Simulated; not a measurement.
Input for the program (plane-wave DFT, PAW):

```yaml
crystal:
  lattice:
    - [4.459397, 2.999872, -0.005284]
    - [0.36902, 5.356713, 4.621258]
    - [4.080766, -2.361697, 4.625552]
  atoms:
    - { symbol: Ti, position: [0.0405183231, 0.3088014536, 0.9242708678] }
    - { symbol: Ti, position: [0.0036299665, 0.6521975945, 0.5877767565] }
    - { symbol: Ti, position: [0.5192183004, 0.4895123985, 0.7576098082] }
    - { symbol: Ti, position: [0.9806104634, 0.6708314562, 0.0815706375] }
    - { symbol: Ti, position: [0.9848302255, 0.0130186757, 0.7423808623] }
    - { symbol: Ti, position: [0.5081738874, 0.5105573, 0.2275009685] }
    - { symbol: Ti, position: [0.4852760199, 0.861424419, 0.9089202602] }
    - { symbol: Ti, position: [0.4850236464, 0.1768877073, 0.5649176846] }
    - { symbol: Nb, position: [0.0057844432, 0.9903873182, 0.2589072364] }
    - { symbol: Nb, position: [0.4896155761, 0.8252380199, 0.4251372774] }
    - { symbol: Nb, position: [0.5189233694, 0.1589713646, 0.097408107] }
    - { symbol: Nb, position: [0.9965053571, 0.3327940775, 0.4027818194] }
basis:
  ecutwfc: 420
kpoints:
  mp_grid: { grid: [7, 5, 5] }
hamiltonian:
  xc: pbe
scf:
  occupations: { method: gaussian, width: 0.1 }
  n_extra_bands: 8
output:
  forces: true
  stress: true
  eigenvalues: true
  populations: true
  dos:
    method: { smearing: { sigma: 0.1, scheme: gaussian } }
    projected: true
    de: 0.02
```

Run as
```bash
dft run input.yaml --threads 4 --pin off --max-ram 9216MiB --backend cpu --events-out ev --progress --plain --runs-dir out
```

The calculation used DFT PBE, scalar-relativistic, plane waves, PAW.

From the run's log, abridged:

```
scf.n_extra_bands = 8 over 74 filled bands (N_el = 148.0): the run solves 82 bands
Pseudopotentials: kind: paw
Pseudopotential: Ti, paw, valence charge 12, recommended cutoff 420 eV (normal)
Pseudopotential: Nb, paw, valence charge 13, recommended cutoff 420 eV (normal)
Functional definition: PBE
Crystal: 12 atoms, lattice volume = 210.736 Å³
Basis set: ecut = 420 eV, 4093 PW (Γ), exchange–correlation on 72×96×90 points (8 copies of the dense FFT grid, shifted against one another)
Bands: 82, of which v1, the nominal top of the filled ones, is band 74 counted from 1 (73 counted from 0)
Symmetry: 1 space group operations
Space group: P1 (ITA 1), of the structure as read, at distance tolerance 6.0e-5 Å
k-points: 88 of 175 (time reversal used)
Initial density: superposition of atomic densities (neutral atoms: chi_scale 0, normalization atom), corrected by the library's trained network
Initial wavefunctions: pseudopotential atomic-orbital guess
Functional: x = pbe(κ = 0.804, μ = 0.21951497), c = pbe(β = 0.06672455)
SCF iter   1: F=—  HF=-38205.929280 eV  |F-HF|=—  |Δ(HF+E_count)|=         —  Δρ=6.31e-3  dr2=2.46e-1  ethr=1.77e-3  ⟨swp⟩=6.3  Hψ=29167  notcnv=0
SCF iter   2: F=—  HF=-38205.923247 eV  |F-HF|=—  |Δ(HF+E_count)|=   6.03e-3  Δρ=2.70e-3  dr2=2.49e-2  ethr=1.66e-4  ⟨swp⟩=1.1  Hψ=8738  notcnv=0
SCF iter   3: F=—  HF=-38205.921385 eV  |F-HF|=—  |Δ(HF+E_count)|=   1.86e-3  Δρ=8.69e-4  dr2=1.59e-3  ethr=1.68e-5  ⟨swp⟩=2.0  Hψ=8821  notcnv=0
SCF iter   4: F=—  HF=-38205.921290 eV  |F-HF|=—  |Δ(HF+E_count)|=   9.52e-5  Δρ=2.38e-4  dr2=1.78e-4  ethr=1.08e-6  ⟨swp⟩=2.0  Hψ=9368  notcnv=0
SCF iter   5: F=—  HF=-38205.921274 eV  |F-HF|=—  |Δ(HF+E_count)|=   1.58e-5  Δρ=7.91e-5  dr2=1.88e-5  ethr=1.20e-7  ⟨swp⟩=2.0  Hψ=9341  notcnv=0
SCF iter   6: F=—  HF=-38205.921434 eV  |F-HF|=—  |Δ(HF+E_count)|=   1.60e-4  Δρ=2.47e-5  dr2=1.75e-6  ethr=1.27e-8  ⟨swp⟩=2.0  Hψ=9285  notcnv=0
SCF iter   7: F=—  HF=-38205.921434 eV  |F-HF|=—  |Δ(HF+E_count)|=   7.55e-8  Δρ=6.54e-6  dr2=1.23e-7  ethr=1.18e-9  ⟨swp⟩=2.0  Hψ=9141  notcnv=0
SCF iter   8: F=-38205.921434 eV  HF=-38205.921434 eV  |F-HF|=1.05e-8  |Δ(HF+E_count)|=   7.67e-9  Δρ=1.87e-6  dr2=1.36e-8  ethr=6.76e-11  ⟨swp⟩=5.1  Hψ=21903  notcnv=0
SCF 1 converged in 8 iterations: F = -38205.921434 eV  dr2 = 1.36e-8
SCF converged after 8 iterations
Free energy (F): -38205.921434 eV
Harris-Foulkes:  -38205.921434 eV  (|F-HF|=1.05e-8)
Internal energy: -38205.821670 eV  (E = F + TS)
E sigma→0 (E₀):  -38205.871552 eV
Entropy (-TS):   -0.099764 eV (-8.314 meV/atom)
Fermi energy:    14.774691 eV
--- Per-component energies (eV) ---
  E_band       = -1530.118221
  E_kinetic    = 3762.450947
  E_local      = -9332.561402  (includes V_loc(G=0)·N_el)
  E_nonlocal   = 547.013242
  E_hartree    = 3560.411671
  E_xc         = -1482.800209
  E_vxc        = -1828.586918  (∫ρ·V_xc dr)
  E_paw        = -20675.377252  (= ΣΔE_a)
  E_vpaw       = -1799.255805  (= ΣTr[D̂ρ^β])
  E_aug_tail   = 0.000983  (compensation charges beyond the density's cutoff)
  E_ewald      = -14584.959651
  E_smearing   = -0.099764  (= −TS)
--- Forces (eV/Å), atoms counted from 1 ---
  atom   1  Ti     0.02490965     0.00943246    -0.00516658
  atom   2  Ti     0.02789448    -0.00434903     0.01662687
  atom   3  Ti     0.01032390     0.03273865     0.00032538
  atom   4  Ti    -0.00810219    -0.01642251    -0.02396616
  atom   5  Ti    -0.01486054    -0.03389964    -0.01069000
  atom   6  Ti     0.00988759     0.00849704     0.00980215
  atom   7  Ti    -0.01585401    -0.04798516    -0.02989264
  atom   8  Ti    -0.02384102     0.02010277     0.01124642
  atom   9  Nb     0.00098923     0.02358076     0.00588248
  atom  10  Nb    -0.01227785    -0.00949139     0.01516031
  atom  11  Nb     0.00100780    -0.00844690     0.00675755
  atom  12  Nb    -0.00007499     0.02624649     0.00391007
--- Stress (GPa, compression-positive) ---
       -0.069691       0.061272      -0.007105
        0.061272       0.194177       0.007976
       -0.007105       0.007976       0.042009
  P = ⅓ Tr σ = 0.0555 GPa (0.555 kbar)
--- Band table (eV; the first three rows and the last of 88) ---
  k-point 0: bands = ["-41.7883", "-41.7434", "-41.7176", "-41.6849", "-41.6660", "-41.6364", "-41.6347", "-41.6130", "-39.4018", "-39.3238", "-39.2593", "-39.2383", "-18.2913", "-18.2358", "-18.2114", "-18.1375", "-18.1226", "-18.0945", "-18.0680", "-18.0526", "-18.0325", "-18.0071", "-17.9847", "-17.9756", "-17.9485", "-17.9293", "-17.9169", "-17.9041", "-17.8933", "-17.8885", "-17.8430", "-17.8196", "-17.8072", "-17.7572", "-17.7491", "-17.7201", "-15.9258", "-15.7338", "-15.6597", "-15.6034", "-15.4735", "-15.4266", "-15.3860", "-15.3453", "-15.2324", "-15.1560", "-15.1076", "-14.9779", "8.8179", "11.6081", "11.7405", "11.8153", "12.0429", "12.1332", "12.1514", "12.3790", "12.6773", "12. ...
  k-point 1: bands = ["-41.7867", "-41.7445", "-41.7180", "-41.6852", "-41.6653", "-41.6390", "-41.6349", "-41.6109", "-39.4022", "-39.3238", "-39.2589", "-39.2383", "-18.2792", "-18.2285", "-18.2047", "-18.1626", "-18.1377", "-18.0952", "-18.0739", "-18.0527", "-18.0165", "-18.0077", "-17.9770", "-17.9702", "-17.9519", "-17.9373", "-17.9127", "-17.9007", "-17.8931", "-17.8793", "-17.8436", "-17.8235", "-17.8037", "-17.7573", "-17.7473", "-17.7322", "-15.9297", "-15.7291", "-15.6573", "-15.6028", "-15.4755", "-15.4255", "-15.3857", "-15.3454", "-15.2340", "-15.1598", "-15.1090", "-14.9787", "9.0178", "11.3797", "11.7091", "11.8223", "11.9552", "12.2238", "12.3066", "12.5452", "12.7379", "12. ...
  k-point 2: bands = ["-41.7838", "-41.7466", "-41.7185", "-41.6856", "-41.6640", "-41.6428", "-41.6349", "-41.6081", "-39.4027", "-39.3238", "-39.2584", "-39.2384", "-18.2539", "-18.2148", "-18.1987", "-18.1914", "-18.1445", "-18.1021", "-18.0891", "-18.0663", "-18.0240", "-18.0042", "-17.9761", "-17.9669", "-17.9468", "-17.9157", "-17.9041", "-17.8938", "-17.8858", "-17.8661", "-17.8463", "-17.8282", "-17.8064", "-17.7683", "-17.7506", "-17.7411", "-15.9358", "-15.7220", "-15.6522", "-15.6017", "-15.4790", "-15.4241", "-15.3849", "-15.3455", "-15.2374", "-15.1659", "-15.1105", "-14.9799", "9.5864", "10.4412", "11.8722", "12.0361", "12.2490", "12.4143", "12.4600", "12.6296", "12.8141", "12. ...
  k-point 87: bands = ["-41.7729", "-41.7495", "-41.7131", "-41.6877", "-41.6736", "-41.6549", "-41.6254", "-41.6070", "-39.3747", "-39.3282", "-39.3097", "-39.2117", "-18.2172", "-18.1970", "-18.1681", "-18.1596", "-18.1337", "-18.0999", "-18.0865", "-18.0701", "-18.0536", "-18.0101", "-17.9909", "-17.9747", "-17.9595", "-17.9430", "-17.9279", "-17.9072", "-17.8909", "-17.8755", "-17.8463", "-17.8270", "-17.7994", "-17.7723", "-17.7451", "-17.7225", "-15.8764", "-15.7544", "-15.6694", "-15.6012", "-15.4695", "-15.4289", "-15.3909", "-15.3481", "-15.2271", "-15.1671", "-15.1316", "-14.9866", "10.7895", "11.1101", "11.4822", "11.6318", "11.9997", "12.0460", "12.2083", "12.3454", "12.4273", "1 ...
--- Löwdin populations: 12 sites ---
  site symbol q [e]
     0     Ti     11.7192
     1     Ti     11.6844
     2     Ti     11.7046
     3     Ti     11.6795
     4     Ti     11.6799
     5     Ti     11.6764
     6     Ti     11.7252
     7     Ti     11.6840
     8     Nb     13.3217
     9     Nb     13.3313
    10     Nb     13.3545
    11     Nb     13.3548
  spilling = 0.007328 (of n_electrons = 148.000000)
```

The run converged.

The run took 49 s on 4 threads of Arm Neoverse V2, on a shared host, peak memory 1.4 GiB.